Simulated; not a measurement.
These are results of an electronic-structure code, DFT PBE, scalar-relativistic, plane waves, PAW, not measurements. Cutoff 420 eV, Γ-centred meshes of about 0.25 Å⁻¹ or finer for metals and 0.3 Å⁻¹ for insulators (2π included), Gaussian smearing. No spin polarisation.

These are static total energies at zero pressure.

Compare these two cells of ZnTe3P2Pt, each relaxed at this level.

A.

```
Zn Te P Pt
1.0
     4.02319    0.00000    0.00000
     0.00000    4.02319    0.00000
     0.00000    0.00000   10.31383
Zn Te P Pt
1 3 2 1
Direct
  0.50000 0.50000 0.00000
  0.00000 0.00000 0.24223
  0.00000 0.00000 0.75777
  0.50000 0.50000 0.50000
  0.50000 0.50000 0.77399
  0.50000 0.50000 0.22601
  0.00000 0.00000 0.50000
```

B.

```
Zn Te P Pt
1.0
     4.78647    0.00000    0.00000
     0.00000    4.78647    0.00000
     0.00000    0.00000    7.59321
Zn Te P Pt
1 3 2 1
Cartesian
  2.3932 2.3932 0.0026
  2.3932 0.0000 1.3644
  0.0000 2.3932 1.3644
  2.3932 2.3932 5.0504
  0.0000 0.0000 2.8568
  0.0000 0.0000 7.3742
  0.0000 0.0000 5.1120
```

Question: Which would you expect to be lower, and how large is the difference?

Answer: A is lower, by 198 meV/atom. A has space group P4/mmm (No. 123), 23.8 Å³/atom and no gap on its mesh; B has space group P4mm (No. 99), 24.9 Å³/atom and no gap. Counting P or Te atoms around Pt and Zn (for each partner element, those within 1.25 times its shortest distance or 1.15 times the sum of covalent radii, where it is the nearest in units of that sum or under 1.3; a plus sign parts groups by distance over the sum of covalent radii), A has Zn 2, Pt 6 and B has Zn 5, Pt 2+4. The denser one is the lower, and pressure would at first widen the difference. Even the lower one lies +0.05 eV/atom against the reference forms of the elements (uncorrected), so neither is stable at this level. In A, Zn is surrounded by 2 P at 2.33 Å; Te on a site of symmetry 4mm is surrounded by 1 Pt at 2.66 Å and 4 P at 2.85 Å; around P lie 1 Zn at 2.33 Å and 5 Te at 2.83–2.85 Å; around Pt lie 2 Te at 2.66 Å and 4 Te at 2.84 Å; 1 more site not described. In B, Zn has 1 Te at 2.55 Å and 4 Te at 2.75 Å; around Te on a site of symmetry 2mm lie 2 Zn at 2.75 Å, 4 P at 2.82–2.87 Å and 4 Te at 3.38 Å; around P on its first site lie 1 Pt at 2.26 Å and 4 Te at 2.82 Å; Pt is surrounded by 2 P at 2.26 Å and 4 Te at 3.39 Å; 2 more sites not described. Both come from trial cells of a structure search.

These runs have no spin–orbit coupling, which can matter for Pt and Te. With atoms moved at random, A came back, yet its phonons dip to 21i cm⁻¹, so its stability is open. Other cells relaxed within their symmetry can be saddle points.

Wall time of the runs, where recorded: PBE cell relaxation (2 runs, 7 atoms), 5.1 to 5.7 min each on one thread; PBE phonon run, 26 min on 3 threads. They ran on Intel Xeon at 2.5 GHz (Skylake/Cascade Lake). Launch command of the longest: `dft run input.yaml --threads 3 --pin off --max-ram 7680MiB --backend cpu --events-out ev --progress --plain --runs-dir out`. This isn't a like-for-like benchmark. The hosts were shared, and the program was a development build.
